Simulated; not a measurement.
The calculation used an electronic-structure code, DFT PBE, scalar-relativistic, plane waves, PAW. All cells share a 420 eV cutoff and Γ-centred k meshes spaced at most about 0.3 Å⁻¹ (about 0.25 or finer for metals, 2π included). Spin is collinear in cells that carry moments; the others ran without spin or lost their moments.

Each guess is relaxed in cell and atoms at zero pressure, on a coarse mesh first where it starts far from rest and then on a converged one. The steps can't lower the symmetry of the start, but it can rise. Energies are static (0 K, no zero-point motion).

Two unrelaxed guesses for Sc₂TaO₂:

A.

```cif
data_structure
_symmetry_space_group_name_H-M 'I4/mmm'
_symmetry_Int_Tables_number 139
_cell_length_a 3.8473
_cell_length_b 3.8473
_cell_length_c 9.5396
_cell_angle_alpha 90.000
_cell_angle_beta 90.000
_cell_angle_gamma 90.000
_cell_volume 141.20
loop_
_atom_site_label
_atom_site_type_symbol
_atom_site_symmetry_multiplicity
_atom_site_Wyckoff_symbol
_atom_site_fract_x
_atom_site_fract_y
_atom_site_fract_z
_atom_site_occupancy
Sc1 Sc 4 d 0.00000 0.50000 0.25000 1
Ta1 Ta 2 a 0.00000 0.00000 0.00000 1
O1 O 4 e 0.50000 0.50000 0.12662 1
```

B.

```cif
data_structure
_symmetry_space_group_name_H-M 'I4/mmm'
_symmetry_Int_Tables_number 139
_cell_length_a 3.9241
_cell_length_b 3.9241
_cell_length_c 9.0473
_cell_angle_alpha 90.000
_cell_angle_beta 90.000
_cell_angle_gamma 90.000
_cell_volume 139.31
loop_
_atom_site_label
_atom_site_type_symbol
_atom_site_symmetry_multiplicity
_atom_site_Wyckoff_symbol
_atom_site_fract_x
_atom_site_fract_y
_atom_site_fract_z
_atom_site_occupancy
Sc1 Sc 4 e 0.00000 0.00000 0.37003 1
Ta1 Ta 2 a 0.00000 0.00000 0.00000 1
O1 O 4 d 0.50000 0.00000 0.25000 1
```

**Question.** Which guess leads to the lower structure, and by how much?

**Answer.** B ends lower, by 84 meV/atom. A: I4/mmm at 14.1 Å³/atom → I4/mmm at 17.3 Å³/atom; B: I4/mmm at 13.9 Å³/atom → I4/mmm at 16.9 Å³/atom. Counting O atoms around Sc and Ta (those within 1.25 times the shortest such distance or 1.15 times the sum of covalent radii, 1.27 where that leaves under three; the shortest distance is added where it exceeds 1.18 times the sum of covalent radii), the end of A has Sc 4, Ta 2 and the end of B has Sc 4, Ta 8 from 3.9 Å. End of A. Conventional cell: a = 4.190 Å, c = 9.840 Å. Around Sc lie 4 O at 2.14 Å, 4 Sc at 2.96 Å and 4 Ta at 3.23 Å; Ta has 2 O at 2.05 Å and 8 Sc at 3.23 Å; O has 1 Ta at 2.05 Å and 4 Sc at 2.14 Å. End of B. Conventional cell: a = 3.473 Å, c = 14.025 Å. Around Sc lie 4 O at 2.04 Å, 4 Sc at 3.26 Å, 4 Ta at 3.46 Å and 4 Sc at 3.47 Å; Ta has 8 Sc at 3.46 Å, 4 Ta at 3.47 Å and 8 O at 3.91 Å; around O lie 4 Sc at 2.04 Å, 4 O at 2.46 Å, 4 O at 3.47 Å and 4 Ta at 3.91 Å.

Ends held by symmetry can be saddle points. These runs have no spin–orbit coupling, which can matter for Ta. In I4/mmm at 17.3 Å³/atom an odd number of electrons in the primitive cell allows no gap without spin; a larger cell or a magnetic state could open one. A magnetic state wasn't ruled out in cells without spin, among them I4/mmm at 17.3 Å³/atom. The magnetic state reached may not be the lowest. Some types were kept out of the candidates beforehand, so the set may lack a known form.
